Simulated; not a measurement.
# Structure types of InH compared at 6.9 GPa

Structure types of InH are relaxed in primitive cells with their symmetry kept at 6.9 GPa, on PAW files; LAPW relaxes the small cells further and takes the PAW cell for the others (marked *). The enthalpy is E + pV at zero temperature, without zero-point motion. Only the types listed were tried, and differences under about 5 meV/atom are mesh noise. The real phase may be another.

All numbers are LDA results (scalar-relativistic) from the program, with Fermi–Dirac smearing of 0.08 eV, no spin polarisation. Methods: LAPW: all electrons, basis error target 0.5 meV/atom; PAW: frozen-core files, cutoff 420 eV.

k meshes: rocksalt 16×16×16, CsCl 13×13×13, zincblende 15×15×15, NiAs 10×10×6, wurtzite 12×12×7.

The PAW files were made under PBE.

**Question.** Which type is lowest in enthalpy, and by how much?

**Answer.** rocksalt, 1 meV/atom below distorted wurtzite, which is within the noise of the k meshes. The whole table:

| start type | ends as | a, b, c (Å) | V (Å³/atom) | H − H(lowest), LAPW (meV/atom) | same, PAW |
| --- | --- | --- | --- | --- | --- |
| rocksalt | rocksalt, Fm-3m | 4.676, 4.676, 4.676 | 12.78 | 0.0 | 0.0 |
| CsCl | CsCl, Pm-3m | 2.953, 2.953, 2.953 | 12.87 | 82.8 | 83.0 |
| zincblende | zincblende, F-43m | 4.821, 4.821, 4.821 | 14.00 | 49.6 | 49.8 |
| NiAs* | NiAs, P6_3/mmc | 3.156, 3.156, 5.983 | 12.90 | 26.3 | 26.3 |
| wurtzite* | distorted wurtzite, P6_3mc | 3.019, 3.019, 6.877 | 13.57 | 1.1 | 1.1 |

Timing: 10 timed runs behind this (inputs of 2 to 4 atoms) needed 5.3 s to 2.5 min of wall time each (median 20 s), on one thread of Intel Xeon Platinum 8488C (Sapphire Rapids). Launch command: `dft run input.yaml --threads 1 --pin off --max-ram 3584MiB --backend cpu --events-out ev --progress --plain --runs-dir out`. The hosts were shared, and the program was a development build.
